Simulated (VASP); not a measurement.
Runs of VASP 6.6.1 on Mo. It takes space group P6/mmm (No. 191, hexagonal). The conventional cell has a = 4.708 Å, b = 4.708 Å, c = 2.886 Å, α = 90.00°, β = 90.00°, γ = 120.00°. Around Mo (site symmetry 6/mmm) lie 14 Mo at 2.89 to 3.08 Å. Mo (site symmetry -6m2) is surrounded by 11 Mo at 2.72 to 3.08 Å. The cell was built by a generator and needn't be a form met in nature.

| task | cell | k mesh | cutoff (eV) | gap on the mesh (eV) | pressure (GPa) |
| --- | --- | --- | --- | --- | --- |
| relaxation of cell and atoms | relaxed | 6 × 6 × 6 | 600 | none | 0.0 |
| single point | P6/mmm, 16.04 Å³/atom | 6 × 6 × 6 | 520 | none | (a) |
| single point | P6/mmm, 18.46 Å³/atom | 6 × 6 × 6 | 520 | none | -23.8 |
| single point | P3_121, 16.21 Å³/atom | 6 × 6 × 4 | 520 | none | 72.7 |

Alike in all rows: level PBE; potentials or basis VASP PAW PBE potentials, release 64 (Mo_sv); no spin polarisation; smearing gaussian 0.1 eV; the mesh is coarse, so values aren't converged.

Q: Fill in the values left out.

A: (a) 0.5.

Caveats: all runs use coarse meshes; so large a pressure means that the cell lies far from this level's equilibrium, or that cutoff or potentials fall short (some runs); the pressure on the cell as given is tens of GPa (some runs); forces of over 1 eV/Å show positions far from the minimum, so gaps and moduli don't describe the material at rest (some runs).

A k mesh can miss the band edges, and the runs leave out spin-orbit coupling on Mo.

A gap of «none» marks a metal or a gap under the smearing width.

Wall time of the runs with 3 atoms in the input: PBE single point (3 runs), 12 to 18 s each; PBE cell relaxation, 3.2 min. They ran on one MPI rank of Intel Xeon 6975P-C (Granite Rapids). Launch command: `mpirun -np 1 vasp_std > vasp.out`. The times give a sense of scale, and aren't a controlled comparison. The hosts were shared with other jobs.
